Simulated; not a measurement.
Input and command of a plane-wave DFT calculation:

```yaml
crystal:
  lattice:
    - [4.0613867665, 0.0, 0.0]
    - [0.0, 4.0613867665, 0.0]
    - [0.0, 0.0, 4.0613867665]
  atoms:
    - { symbol: Rb, position: [0.0, 0.0, 0.0] }
    - { symbol: Mg, position: [0.5, 0.5, 0.5] }
    - { symbol: F, position: [0.5, 0.5, 0.0] }
    - { symbol: F, position: [0.5, 0.0, 0.5] }
    - { symbol: F, position: [0.0, 0.5, 0.5] }
basis:
  ecutwfc: 420
kpoints:
  mp_grid: { grid: [4, 4, 4] }
hamiltonian:
  xc: pbesol
scf:
  occupations: { method: gaussian, width: 0.05 }
output:
  forces: true
  stress: true
  eigenvalues: true
```

```bash
dft run input.yaml --threads 1 --pin off --max-ram 1228MiB --backend cpu --events-out ev --progress --plain --runs-dir out
```

Processor: Arm Neoverse N1, 1 thread, on a host shared with other jobs.

Task: Estimate time, memory and problem size.

Result: About 2.5 s on 1 thread of Arm Neoverse N1 (shared host), peak memory 0.29 GiB. It solves 25 bands at 10 k points (the mesh reduced by symmetry) with about 1357 plane waves, in 6 SCF iterations.
